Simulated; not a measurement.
Theory: DFT PBE, scalar-relativistic, plane waves, PAW. Settings: cutoff 420 eV, Γ-centred meshes spaced at most about 0.3 Å⁻¹, and about 0.25 Å⁻¹ or finer for metals (2π included), Gaussian smearing. No spin polarisation.

Temperature and zero-point effects are left out.

Compare these two cells of NaSi2P3, each relaxed at this level.

A.

```cif
data_structure
_symmetry_space_group_name_H-M 'I-4m2'
_symmetry_Int_Tables_number 119
_cell_length_a 3.6620
_cell_length_b 3.6620
_cell_length_c 19.3424
_cell_angle_alpha 90.000
_cell_angle_beta 90.000
_cell_angle_gamma 90.000
_cell_volume 259.39
loop_
_atom_site_label
_atom_site_type_symbol
_atom_site_symmetry_multiplicity
_atom_site_Wyckoff_symbol
_atom_site_fract_x
_atom_site_fract_y
_atom_site_fract_z
_atom_site_occupancy
Na1 Na 2 a 0.00000 0.00000 0.00000 1
Si1 Si 4 e 0.00000 0.00000 0.32418 1
P1 P 2 d 0.50000 0.00000 0.25000 1
P2 P 4 f 0.00000 0.50000 0.11085 1
```

B.

```cif
data_structure
_symmetry_space_group_name_H-M 'Immm'
_symmetry_Int_Tables_number 71
_cell_length_a 3.3785
_cell_length_b 5.3110
_cell_length_c 11.5013
_cell_angle_alpha 90.000
_cell_angle_beta 90.000
_cell_angle_gamma 90.000
_cell_volume 206.37
loop_
_atom_site_label
_atom_site_type_symbol
_atom_site_symmetry_multiplicity
_atom_site_Wyckoff_symbol
_atom_site_fract_x
_atom_site_fract_y
_atom_site_fract_z
_atom_site_occupancy
Na1 Na 2 a 0.00000 0.00000 0.00000 1
Si1 Si 4 i 0.00000 0.00000 0.65661 1
P1 P 2 d 0.00000 0.50000 0.00000 1
P2 P 4 j 0.00000 0.50000 0.70597 1
```

**Question.** Which form is favoured at zero pressure, and by what margin per atom?

**Answer.** A is lower, by 167 meV/atom. A has space group I-4m2 (No. 119), 21.6 Å³/atom and no gap on its mesh; B has space group Immm (No. 71), 17.2 Å³/atom and no gap. Counting P atoms around Na and Si (those within 1.25 times the shortest such distance or 1.15 times the sum of covalent radii; a plus sign parts nearer from farther groups), A has Na 4, Si 4 and B has Na 2+4, Si 4+2. The lower one is the more open, so pressure narrows the difference. Both come from invented guesses.

The zero gap of I-4m2, Immm may come from the functional, which often closes small gaps. Cells relaxed within their symmetry can be saddle points.
